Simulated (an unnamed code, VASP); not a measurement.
## SiC62 in two plane-wave programs

Aim: how closely do two programs agree when they are given the same cell, functional and k mesh? The cell is taken from a series of runs on this material, whose earlier steps may have relaxed, scaled, displaced or heated it; both programs get it as it stands.

Calculated with the unnamed code; plane waves, with VASP 6.6.1 beside it; PBE0.

In doubt: a hybrid run on one k-point (step 2), which bears on gaps, levels and energies.

## (1) Set-up

The cell holds 63 atoms: 62 C and 1 Si. Cell: a = 7.143 Å, b = 7.143 Å, c = 7.143 Å, α = 90.0°, β = 90.0°, γ = 90.0°. It derives from C (C (Fd-3m)). Nearest the centre at fractional (0.438, 0.438, 0.562): Si63 at 0.01 Å, C26 at 1.99 Å, C22 at 1.99 Å, C59 at 2.00 Å, C12 at 2.00 Å, C41 at 2.00 Å, C37 at 2.00 Å, C27 at 2.67 Å.

## (2) the unnamed code: single point, PBE0

The unnamed code runs on its default PAW (the set named soft_2) files.

A single point takes one fixed geometry, so differences don't come from the geometry; what else differs is listed under the comparison.

input.yaml

```yaml
crystal:
  lattice:
    - [7.14312472, 0.0, 0.0]
    - [0.0, 7.14312472, 0.0]
    - [0.0, 0.0, 7.14312472]
  atoms:
    - { symbol: C, position: [0.00117145433, -0.00028681769, -0.00074952647] }
    - { symbol: C, position: [-0.00100332496, 0.24789800418, 0.24721343587] }
    - { symbol: C, position: [0.24935551478, -0.00246086843, 0.24721319043] }
    - { symbol: C, position: [0.2525432861, 0.25108531307, -0.00316701193] }
    - { symbol: C, position: [0.12634534202, 0.12488741946, 0.1221518465] }
    - { symbol: C, position: [0.12230768784, 0.37357580188, 0.37007029201] }
    - { symbol: C, position: [0.3750322426, 0.1208506611, 0.3700703515] }
    - { symbol: C, position: [0.37577150981, 0.37431320146, 0.12380713341] }
    - { symbol: C, position: [0.00057916332, -0.00087756748, 0.49916891044] }
    - { symbol: C, position: [0.00358953019, 0.25108478782, 0.74787762003] }
    - { symbol: C, position: [0.2525423991, 0.00213080538, 0.74787757524] }
    - { symbol: C, position: [0.24794893228, 0.24649225435, 0.48531618271] }
    - { symbol: C, position: [0.12932118614, 0.1278640114, 0.62179096209] }
    - { symbol: C, position: [0.12932248462, 0.37717191105, 0.87109955471] }
    - { symbol: C, position: [0.37862888053, 0.12786384652, 0.87109993713] }
    - { symbol: C, position: [0.00058163435, 0.4997967985, -0.00015927516] }
    - { symbol: C, position: [-0.00207863829, 0.74838813493, 0.25057466883] }
    - { symbol: C, position: [0.24583992907, 0.4997009681, 0.24653896944] }
    - { symbol: C, position: [0.24935648829, 0.75175178666, 0.00142506173] }
    - { symbol: C, position: [0.12298270747, 0.6253741396, 0.12322648793] }
    - { symbol: C, position: [0.12298257627, 0.87573634225, 0.373590009] }
    - { symbol: C, position: [0.36107967845, 0.62678538317, 0.37217854569] }
    - { symbol: C, position: [0.37494004983, 0.87415237813, 0.12481316682] }
    - { symbol: C, position: [-0.00042357539, 0.49896070297, 0.50000228732] }
    - { symbol: C, position: [-0.00100428788, 0.75175145248, 0.75106553915] }
    - { symbol: C, position: [0.24795094402, 0.51364882629, 0.75247153707] }
    - { symbol: C, position: [0.2458404714, 0.75242539608, 0.49926505803] }
    - { symbol: C, position: [0.1223072194, 0.62889479777, 0.62538989039] }
    - { symbol: C, position: [0.1263449377, 0.87681174693, 0.87407606616] }
    - { symbol: C, position: [0.37503394671, 0.62889428812, 0.87811403395] }
    - { symbol: C, position: [0.37577083927, 0.87515710226, 0.62465011846] }
    - { symbol: C, position: [0.50125348743, -0.00087656891, -0.00015816957] }
    - { symbol: C, position: [0.50115809828, 0.24438292046, 0.24653909721] }
    - { symbol: C, position: [0.74984577917, -0.00353740153, 0.25057447561] }
    - { symbol: C, position: [0.75320987174, 0.24789897868, 0.00142486838] }
    - { symbol: C, position: [0.62683180792, 0.12152506613, 0.12322686495] }
    - { symbol: C, position: [0.62824391704, 0.35962209762, 0.37217786552] }
    - { symbol: C, position: [0.87719298202, 0.12152479927, 0.37358963827] }
    - { symbol: C, position: [0.87561032876, 0.373483239, 0.12481235292] }
    - { symbol: C, position: [0.50041848294, -0.00188148739, 0.50000261128] }
    - { symbol: C, position: [0.51510616894, 0.24649132924, 0.75247363628] }
    - { symbol: C, position: [0.75320933219, -0.00246136986, 0.75106574342] }
    - { symbol: C, position: [0.7538816665, 0.24438303966, 0.49926507091] }
    - { symbol: C, position: [0.63035174427, 0.12085007497, 0.62539043336] }
    - { symbol: C, position: [0.63035174463, 0.37357597379, 0.87811409359] }
    - { symbol: C, position: [0.8782708595, 0.12488706447, 0.87407597685] }
    - { symbol: C, position: [0.87661605742, 0.3743123314, 0.62464990389] }
    - { symbol: C, position: [0.50041958608, 0.49896177401, 0.00084706378] }
    - { symbol: C, position: [0.49756140789, 0.74541282796, 0.25355178211] }
    - { symbol: C, position: [0.74687090374, 0.49610393751, 0.25355111246] }
    - { symbol: C, position: [0.74984682801, 0.74838850901, 0.00250195349] }
    - { symbol: C, position: [0.62364997098, 0.62219185494, 0.1278208936] }
    - { symbol: C, position: [0.62364867643, 0.87114401452, 0.37677165592] }
    - { symbol: C, position: [0.87260208972, 0.62219124227, 0.37677155331] }
    - { symbol: C, position: [0.87502179774, 0.87356309171, 0.12540047899] }
    - { symbol: C, position: [0.50115863805, 0.75242655037, 0.75458235232] }
    - { symbol: C, position: [0.75388306379, 0.49970043362, 0.75458146099] }
    - { symbol: C, position: [0.74687045661, 0.74541321877, 0.50285914417] }
    - { symbol: C, position: [0.62824379427, 0.62678665644, 0.63934140339] }
    - { symbol: C, position: [0.62683110376, 0.87573757666, 0.8774408777] }
    - { symbol: C, position: [0.87719486046, 0.62537307216, 0.87744015078] }
    - { symbol: C, position: [0.87560825107, 0.87415156079, 0.62548233108] }
    - { symbol: Si, position: [0.43806924212, 0.43661314835, 0.56235442217] }
  host:
    repeats: [2, 2, 2]
    atoms:
      - { symbol: C, position: [0.0, 0.0, 0.0] }
      - { symbol: C, position: [0.0, 0.5, 0.5] }
      # ... 6 more atoms of the perfect host
basis:
  ecutwfc: 420
  xc_grid: 2
hamiltonian:
  xc: pbe0
kpoints:
  mp_grid: { grid: [1, 1, 1] }
magnetization:
  spin_polarized: true
  initial_magnetization: 2
  spin_locking: { lock_magnetization: hard }
scf:
  occupations: { method: fermi_dirac, width: 0.01 }
  max_iter: 60
  n_extra_bands: 16
  lower_state_search: "off"
output:
  forces: true
checkpoint:
  read: "../exc.ground.q0_M2.run"
  write: "../exc0_q0_M2.ground.l0.67.run"
  compress: false
  write_wavefunctions: false
  write_every: 100000
```

Run with:

```
$ dft run input.yaml --threads 4 --pin off --max-ram 11304MiB --backend cpu --events-out ev --progress --plain --runs-dir out
```

What it wrote:

```text
Warning: the atoms were moved onto the symmetric positions of the space group found under crystal.symmetry.tolerance 1.0e-5 (fractional; no operation is sought that the atoms, as they stand in a round, miss by more than twice it, and no atom is moved by as much as it), and the run uses the moved positions. Before a round's move an operation carried an atom to 3.35e-5 Å from where it should land, the largest such dist [...]
[...]
Free energy (F): -16183.950491 eV
Frozen-core exchange: fock
Harris-Foulkes:  -16183.950491 eV  (|F-HF|=2.80e-10)
Internal energy: -16183.950491 eV  (E = F + TS)
E sigma→0 (E₀):  -16183.950491 eV
Fermi energy:    13.947082 (↑ 15.819527, ↓ 13.356069) eV
--- Per-component energies (eV) ---
  E_band       = 625.712542
  E_kinetic    = 5769.041150
  E_local      = -3954.235224  (includes V_loc(G=0)·N_el)
  E_nonlocal   = 1643.581799
  E_hartree    = 922.675913
  E_xc         = -2388.021134
  E_vxc        = -2944.449503  (∫ρ·V_xc dr)
  E_exx        = -677.657680  (= α·E_x^exact, valence–valence)
  E_paw        = -6679.882759  (= ΣΔE_a)
  E_vpaw       = -378.263126  (= ΣTr[D̂ρ^β])
  E_aug_tail   = 0.000540  (compensation charges beyond the density's cutoff)
  E_ewald      = -10818.330393
  E_core_change = -1.122701  (= ΣΔE_core)
  E_smearing   = -0.000000  (= −TS)
  E_closure    = -0.000000  (closes the sum)
  Σ components = -16183.950491   (vs F -16183.950491, Δ=0.00e0)
--- Forces (eV/Å), atoms counted from 1 ---
  atom   1  C     -0.02563809    -0.02563809     0.02563809
  atom   2  C     -0.04667467    -0.01718757     0.04704953
  atom   3  C     -0.01718757    -0.04667467     0.04704953
  atom   4  C     -0.00727182    -0.00727182     0.04458696
  atom   5  C      0.03951097     0.03951097    -0.00827770
  atom   6  C      0.08891460    -0.01766329    -0.05059474
  atom   7  C     -0.01766329     0.08891460    -0.05059474
  atom   8  C     -0.01194373    -0.01194373    -0.04257118
  atom   9  C     -0.09522064    -0.09522064    -0.04535660
  atom  10  C     -0.04458696    -0.00727182     0.00727182
  atom  11  C     -0.00727182    -0.04458696     0.00727182
  atom  12  C      0.07305454     0.07305454    -0.14538281
  atom  13  C      0.12283092     0.12283092     0.04535019
  atom  14  C      0.12283092    -0.04535019    -0.12283092
  atom  15  C     -0.04535019     0.12283092    -0.12283092
  atom  16  C     -0.09522064     0.04535660     0.09522064
  atom  17  C     -0.00779187    -0.03981807     0.03981807
  atom  18  C     -0.05060339     0.01659265     0.08953274
  atom  19  C     -0.01718757    -0.04704953     0.04667467
  atom  20  C      0.04663400     0.01921829    -0.04662046
  atom  21  C      0.04663400     0.04662046    -0.01921829
  atom  22  C     -0.14349571    -0.07306384     0.07306384
  atom  23  C     -0.04730980     0.09572276    -0.09572276
  atom  24  C     -0.04262619     0.01258953    -0.01258953
[...]
atom  56  C      0.01659265    -0.08953274     0.05060339
  atom  57  C     -0.08953274     0.01659265     0.05060339
  atom  58  C     -0.12383443    -0.12383443    -0.04537193
  atom  59  C     -0.07306384    -0.07306384     0.14349571
  atom  60  C      0.01921829     0.04662046    -0.04663400
  atom  61  C      0.04662046     0.01921829    -0.04663400
  atom  62  C      0.09572276     0.09572276     0.04730980
  atom  63  Si     0.00131032     0.00131032    -0.00131032
  max |Σ_I F_I| component: 1.14e-5 eV/Å
--- Band table (eV) ---
  k-point 0 ↑: bands = ["-11.2761", "-8.9699", "-8.9699", "-8.9011", "-8.9011", "-8.6348", "-8.4238", "-6.6775", "-6.6256", "-6.6256", "-6.5850", "-6.5850", "-6.5280", "-6.5280", "-6.4634", "-6.3562", "-6.3562", "-6.0443", "-5.7720", "-5.1329", "-5.1329", "-4.9047", "-3.8979", "-2.3944", "-2.3702", "-2.3354", "-2.3354", "-1.9421", "-1.9421", "-1.8546", "-1.8122", "-1.8122", "-1.6535", "-1.2706", "-1.1611", "-1.1065", [...]
  k-point 0 ↓: bands = ["-11.2322", "-8.9083", "-8.9083", "-8.8635", "-8.8635", "-8.5993", "-8.3671", "-6.6256", "-6.5477", "-6.5477", "-6.5460", "-6.5460", "-6.4906", "-6.4906", "-6.4374", "-6.2908", "-6.2908", "-5.9797", "-5.7089", "-5.0644", "-5.0644", "-4.7878", "-3.7514", "-2.3564", "-2.3519", "-2.2833", "-2.2833", "-1.8693", "-1.8693", "-1.8041", "-1.7693", "-1.7693", "-1.6102", "-1.1950", "-1.1231", "-1.0525", [...]
  guard bands above this table: 14 of the run's 143 bands. The solve was not asked for them (output.publish_guard_bands: true or output.eigenvalues: true publishes all)
```

Wall time 50 s (4 threads of Arm Neoverse V1, shared host); peak memory 0.99 GiB.

## (3) VASP: single point, PBE0

The same cell, functional, mesh and smearing now go to VASP, with its own data sets.

Lines of VASP's logs that name or quote its potential files are left out.

The run reads the wave functions of an earlier VASP run, which isn't shown here.

INCAR

```
SYSTEM = SiC62
PREC = Accurate
ENCUT = 520
EDIFF = 1E-06
NELM = 100
ISMEAR = -1
SIGMA = 0.01
LREAL = Auto
ALGO = Normal
LHFCALC = .TRUE.
AEXX = 0.25
GGA = PE
LASPH = .TRUE.
NBANDS = 170
ISPIN = 2
MAGMOM = 0.01 0.02 0.02 0.01 0 0.01 0.01 0 0.02 0.01 0.01 0.11 0 0 0 0.02 0 0.01 0.02 0.02 0.02 0.11 0.02 0 0.02 0.11 0.01 0.01 0 0.01 0 0.02 0.01 0 0.02 0.02 0.11 0.02 0.02 0 0.11 0.02 0.01 0.01 0.01 0 0 0 0 0 0 0.01 0.01 0.01 0.01 0.01 0.01 0 0.11 0.02 0.02 0.02 0.01
PRECFOCK = Fast
LORBIT = 11
LWAVE = .FALSE.
LCHARG = .FALSE.
ISIF = 2
NUPDOWN = 2
```

POSCAR

```
SiC62
1.0
    7.1431247189      0.0000000000      0.0000000000
    0.0000000000      7.1431247189      0.0000000000
    0.0000000000      0.0000000000      7.1431247189
C Si
62 1
Direct
    0.0011714543      0.9997131823      0.9992504735
    0.9989966750      0.2478980042      0.2472134359
    0.2493555148      0.9975391316      0.2472131904
    0.2525432861      0.2510853131      0.9968329881
    0.1263453420      0.1248874195      0.1221518465
    0.1223076878      0.3735758019      0.3700702920
    0.3750322426      0.1208506611      0.3700703515
    0.3757715098      0.3743132015      0.1238071334
    0.0005791633      0.9991224325      0.4991689104
    0.0035895302      0.2510847878      0.7478776200
    0.2525423991      0.0021308054      0.7478775752
    0.2479489323      0.2464922544      0.4853161827
    0.1293211861      0.1278640114      0.6217909621
    0.1293224846      0.3771719110      0.8710995547
    0.3786288805      0.1278638465      0.8710999371
    0.0005816343      0.4997967985      0.9998407248
    0.9979213617      0.7483881349      0.2505746688
    0.2458399291      0.4997009681      0.2465389694
    0.2493564883      0.7517517867      0.0014250617
    0.1229827075      0.6253741396      0.1232264879
    0.1229825763      0.8757363422      0.3735900090
    0.3610796785      0.6267853832      0.3721785457
    0.3749400498      0.8741523781      0.1248131668
    0.9995764246      0.4989607030      0.5000022873
    0.9989957121      0.7517514525      0.7510655391
    0.2479509440      0.5136488263      0.7524715371
    0.2458404714      0.7524253961      0.4992650580
    0.1223072194      0.6288947978      0.6253898904
    0.1263449377      0.8768117469      0.8740760662
    0.3750339467      0.6288942881      0.8781140340
    0.3757708393      0.8751571023      0.6246501185
    0.5012534874      0.9991234311      0.9998418304
    0.5011580983      0.2443829205      0.2465390972
    0.7498457792      0.9964625985      0.2505744756
    0.7532098717      0.2478989787      0.0014248684
    0.6268318079      0.1215250661      0.1232268650
    0.6282439170      0.3596220976      0.3721778655
    0.8771929820      0.1215247993      0.3735896383
    0.8756103288      0.3734832390      0.1248123529
    0.5004184829      0.9981185126      0.5000026113
    0.5151061689      0.2464913292      0.7524736363
    0.7532093322      0.9975386301      0.7510657434
    0.7538816665      0.2443830397      0.4992650709
    0.6303517443      0.1208500750      0.6253904334
    0.6303517446      0.3735759738      0.8781140936
    0.8782708595      0.1248870645      0.8740759769
    0.8766160574      0.3743123314      0.6246499039
    0.5004195861      0.4989617740      0.0008470638
    0.4975614079      0.7454128280      0.2535517821
    0.7468709037      0.4961039375      0.2535511125
    0.7498468280      0.7483885090      0.0025019535
    0.6236499710      0.6221918549      0.1278208936
    0.6236486764      0.8711440145      0.3767716559
    0.8726020897      0.6221912423      0.3767715533
    0.8750217977      0.8735630917      0.1254004790
    0.5011586380      0.7524265504      0.7545823523
    0.7538830638      0.4997004336      0.7545814610
    0.7468704566      0.7454132188      0.5028591442
    0.6282437943      0.6267866564      0.6393414034
    0.6268311038      0.8757375767      0.8774408777
    0.8771948605      0.6253730722      0.8774401508
    0.8756082511      0.8741515608      0.6254823311
    0.4380692421      0.4366131483      0.5623544222
```

KPOINTS

```
Automatic mesh
0
Gamma
1 1 1
0 0 0
```

The projector-augmented-wave data sets are C and Si (PBE family, release 64).

Run with:

```
$ export OMP_NUM_THREADS=3
$ mpirun -np 1 vasp_gam
```

What it wrote:

```text
[banner, memory and clock lines left out]
running    1 mpi-ranks, on    1 nodes
[...]
Offloading initialized ...    1 GPUs detected
[...]
LDA part: xc-table for (Slater+PW92), standard interpolation
 found WAVECAR, reading the header
 POSCAR, INCAR and KPOINTS ok, starting setup
[...]
reading WAVECAR
 the WAVECAR file was read successfully
 initial charge from wavefunction
 entering main loop
       N       E                     dE             d eps       ncg     rms          rms(c)
DAV:   1    -0.685418938206E+03   -0.68542E+03   -0.82396E+00   720   0.762E+00    0.494E+00
DAV:   2    -0.685454716312E+03   -0.35778E-01   -0.14608E-01   760   0.862E-01    0.310E+00
DAV:   3    -0.685438012530E+03    0.16704E-01   -0.19273E-02   800   0.322E-01    0.175E+00
DAV:   4    -0.685433108378E+03    0.49042E-02   -0.58132E-03   776   0.187E-01    0.958E-01
[...]
DAV:   9    -0.685431206964E+03    0.96400E-05   -0.49636E-06   710   0.652E-03    0.503E-02
DAV:  10    -0.685431204606E+03    0.23581E-05   -0.14979E-06   468   0.379E-03    0.281E-02
DAV:  11    -0.685431204337E+03    0.26900E-06   -0.54146E-07   440   0.240E-03
   1 F= -.68543120E+03 E0= -.68543120E+03  d E =-.248013E-13  mag=     2.0000
```

Parts of OUTCAR (step 3):

```text
  FREE ENERGIE OF THE ION-ELECTRON SYSTEM (eV)
  ---------------------------------------------------
  free  energy   TOTEN  =      -685.4312043371 eV

  energy  without entropy=     -685.4312043371  energy(sigma->0) =     -685.43120434

 magnetization (x)
# of ion       s       p       d       tot
------------------------------------------
    1        0.000   0.007   0.000   0.007
    2        0.001   0.019   0.000   0.020
    3        0.001   0.019   0.000   0.020
    4        0.000   0.006   0.000   0.006
    5       -0.000   0.005   0.000   0.005
    6       -0.000   0.010   0.000   0.010
    7       -0.000   0.010   0.000   0.010
    8       -0.000   0.004   0.000   0.004
    9        0.001   0.020   0.000   0.022
   10        0.000   0.006   0.000   0.006
   11        0.000   0.006   0.000   0.006
   12        0.013   0.128   0.000   0.142
   13       -0.001   0.003   0.000   0.002
[...]
--------------------------------------------------
tot          0.075   1.312   0.000   1.386

[... 1 further part left out ...]
```

The run ends at a pressure of -4.01 GPa, with forces up to 0.18 eV/Å.

## (4) Side by side

Known differences besides the potentials themselves: exact exchange at q = 0 is treated differently, which shows on coarse meshes; VASP keeps PBE cores, the unnamed code makes them for the functional; the cutoff is 420 eV in the unnamed code and 520 eV in VASP (PREC = Accurate, projectors in real space); VASP takes a coarser grid for exact exchange (PRECFOCK = Fast); site moments are counted in spheres of each program's own size. Total energies have different zeros and are not compared.

Both answers:

```csv
quantity,unnamed code,VASP,difference
"total moment, fixed by the input (μB)",2.00,2.00,0.00
moment on C12 (μB),0.11,0.14,-0.03
moment on C22 (μB),0.11,0.14,-0.03
moment on C26 (μB),0.11,0.14,-0.03
moment on C37 (μB),0.11,0.14,-0.03
moment on C41 (μB),0.11,0.14,-0.03
moment on C59 (μB),0.11,0.14,-0.03
moment on Si63 (μB),0.01,-0.06,+0.07
```

Forces on 10 of the 63 atoms, those with the largest forces and the largest differences (eV/Å; atoms numbered as in POSCAR):

```csv
atom,"unnamed code x, y, z","VASP x, y, z"
C12,"0.073, 0.073, -0.145","0.096, 0.096, -0.111"
C13,"0.123, 0.123, 0.045","0.127, 0.127, 0.038"
C14,"0.123, -0.045, -0.123","0.127, -0.038, -0.127"
C15,"-0.045, 0.123, -0.123","-0.038, 0.127, -0.127"
C26,"0.073, 0.145, -0.073","0.096, 0.111, -0.096"
C37,"-0.073, -0.143, 0.073","-0.097, -0.115, 0.097"
C41,"0.145, 0.073, -0.073","0.111, 0.096, -0.096"
C49,"0.045, -0.124, 0.124","0.037, -0.128, 0.128"
C50,"-0.124, 0.045, 0.124","-0.128, 0.037, 0.128"
C58,"-0.124, -0.124, -0.045","-0.128, -0.128, -0.037"
```

The forces differ by 10 meV/Å r.m.s., which is 16.2 % of the r.m.s. force of 0.063 eV/Å (both taken over all components).

## (5) Results

- r.m.s. force difference (single point, PBE0): 10 meV/Å

In words: The r.m.s. force difference is 10 meV/Å (single point, PBE0), within the 12 meV/Å picked in this series as the mark of a large difference. Such differences can come from data sets, numerical settings and the points named under the comparisons, not from the functional's error against experiment.

[Lines on the potential files, build, host, timing and source positions are cut from VASP's logs without a mark.]

[Logs are printed without paths, hosts, clocks, repeated set-up lines and the standing remarks that a program may print on its own settings, such as how far it seeks lower states.]

[Hosts, paths, dates, database ids (printed as entryN), source tags and the programs' standing remarks are cut or masked in the printed files.]

[VASP runs that did not converge can be left out without a line of their own.]
